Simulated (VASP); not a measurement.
**Results of a VASP single-point calculation on SnGe (zincblende)**

POSCAR

```
Sn Ge
 1.0000000000000000
     0.0000000000000000    3.0655891980195684    3.0655891980195684
     3.0655891980195684    0.0000000000000000    3.0655891980195684
     3.0655891980195684    3.0655891980195684    0.0000000000000000
 Sn  Ge
   1   1
Cartesian
  0.0000000000000000 -0.0000000000000000 -0.0000000000000000
  1.5327945990097842  1.5327945990097842  1.5327945990097842
```

| Quantity | Value |
| --- | --- |
| gap between bands v and c | -0.17 eV (bands overlap: a metal) |
| least direct gap | 0.00 eV |

Band v is the last that the valence electrons fill when counted band by band, and c is the next. Levels in eV from the top of v:

| point | v−1 | v | c | c+1 |
| --- | --- | --- | --- | --- |
| Γ | 0.00 | 0.00 | 0.00 | 2.34 |
| X | -2.69 | -2.69 | 0.51 | 0.92 |
| W | -3.39 | -3.33 | 3.60 | 3.61 |
| K | -3.73 | -2.30 | 1.03 | 3.52 |
| L | -1.24 | -1.24 | -0.17 | 3.44 |

Task: Which of these levels of theory gave these results?
A. PBE with spin–orbit coupling
B. PBEsol
C. PBE0
D. LDA
E. PBE
F. r²SCAN
G. HSE06

Result: D.

The INCAR was:

```
PREC = Accurate
SIGMA = 0.02
LREAL = .FALSE.
LWAVE = .FALSE.
EDIFF = 1E-7
ISMEAR = -1
NSW = 0
LCHARG = .FALSE.
IBRION = -1
NBANDS = 21
LASPH = .TRUE.
GGA = CA
ISIF = 2
ENCUT = 520
NELM = 120
```

The LDA single point behind this (2 atoms in its input) needed 10 s of wall time on one MPI rank of Intel Xeon 6975P-C. The command was `mpirun -np 1 vasp_std`. The host was shared, so the time is rough.
